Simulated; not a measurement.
GaPt3: rattling a relaxed structure

The cell was found from a proposed guess, not taken from experiment.

The calculation used an electronic-structure code, DFT PBE, scalar-relativistic, plane waves, PAW. Cutoff 420 eV; k points 8×8×8 on the computed 8-atom cell (Γ-centred); Gaussian smearing, width 0.10 eV; no spin polarisation.

The cell below (8 atoms, space group I4/mcm (No. 140)) is relaxed within its symmetry.

```
Ga Pt
1.0
    -2.77268    2.77268    3.99517
     2.77268   -2.77268    3.99517
     2.77268    2.77268   -3.99517
Ga Pt
2 6
Cartesian
  0.0000 2.7727 1.9976
  2.7727 0.0000 1.9976
  1.1593 3.9320 0.0000
  1.6134 -1.1593 3.9952
  1.1593 1.6134 3.9952
  1.6134 1.1593 0.0000
  0.0000 0.0000 5.9928
  0.0000 0.0000 1.9976
```

For the test it was strained at random (σ = 1.5 % a component), the atoms were moved at random (σ = 0.15 Å), and all was relaxed again on a coarse 6×6×6 mesh (in the run’s order of axes) with 0.20 eV smearing, with no symmetry imposed.

These runs have no spin–orbit coupling, which can matter for Pt.

Task: Is the structure stable against such a distortion?

Result: It returns, within 1 meV/atom of the unmoved cell on that mesh and with the same symmetry when read at 0.1 Å. So it is stable against the distortions that fit this cell and that this random move excites. Modes that don't fit the cell aren't tested.

Wall-clock times with 8 atoms in the input, where recorded: PBE single point, 15 s; PBE cell relaxation (2 runs), 3.1 to 15 min each. They ran on one thread of Arm Neoverse V2. The times give a sense of scale, and aren't a controlled comparison. The hosts were shared, so the times are rough. The program was a development build.
